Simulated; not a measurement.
The calculation used DFT PBE, scalar-relativistic, plane waves, PAW. All cells share a 420 eV cutoff and Γ-centred k meshes spaced at most about 0.3 Å⁻¹ (about 0.25 or finer for metals, 2π included). No spin polarisation in the final relaxations.

Temperature and zero-point effects are left out. All come from trial cells, and lower structures may exist.

Problem. Order these relaxed structures of CuW by energy, lowest first, with the energy over the lowest of them.
A.

```
Cu W
1.0
     3.03524    0.00000    0.00000
     0.00000    3.03524    0.00000
     0.00000    0.00000    3.03524
Cu W
1 1
Direct
  0.50000 0.50000 0.50000
  0.00000 0.00000 0.00000
```

B.

```
Cu W
1.0
     3.84156    0.00000    0.00000
    -1.92078    3.32689    0.00000
     0.00000    0.00000    5.15838
Cu W
2 2
Cartesian
  0.0000 2.2179 1.2896
  1.9208 1.1090 3.8688
  0.0000 0.0000 0.0000
  0.0000 0.0000 2.5792
```

C.

```
Cu W
1.0
     2.70882    0.00000    0.00000
    -1.35441    2.34591    0.00000
     0.00000    0.00000    4.54508
Cu W
1 1
Direct
  0.66667 0.33333 0.00000
  0.00000 0.00000 0.50000
```

D.

```
Cu W
1.0
     2.64998    0.00000    0.00000
     0.00000    2.64998    0.00000
     0.00000    0.00000    4.00767
Cu W
1 1
Direct
  0.00000 0.00000 0.00000
  0.50000 0.50000 0.50000
```

Solution. D (0 meV/atom), C (56 meV/atom), A (247 meV/atom), B (875 meV/atom). Forms: D CuAu (L1_0) type, P4/mmm; C Cu and W ordered on hcp sites, P-6m2; A caesium chloride type, Pm-3m; B nickel arsenide type, P6_3/mmc. Counting all near atoms (those within 1.25 times the shortest distance at each site; a plus sign parts nearer from farther groups): D has Cu 12, W 12; C has Cu 12, W 12; A has Cu 8+6, W 8+6; B has Cu 6, W 8. Even the lowest lies +0.37 eV/atom against the elements.

These runs have no spin–orbit coupling, which can matter for W. Cells relaxed within their symmetry can be saddle points. Some candidate types were left out of the draw beforehand, so a known form may be missing.

Run times: 4 of the runs behind this (PBE cell relaxation; inputs of 2 to 4 atoms) needed 29 s to 2.2 min of wall time each, on one thread of Intel Xeon Platinum 8259CL (Skylake/Cascade Lake). Launch command: `dft run input.yaml --threads 1 --pin off --max-ram 2560MiB --backend cpu --events-out ev --progress --plain --runs-dir out`. The hosts were shared with other jobs. The program was a development build.
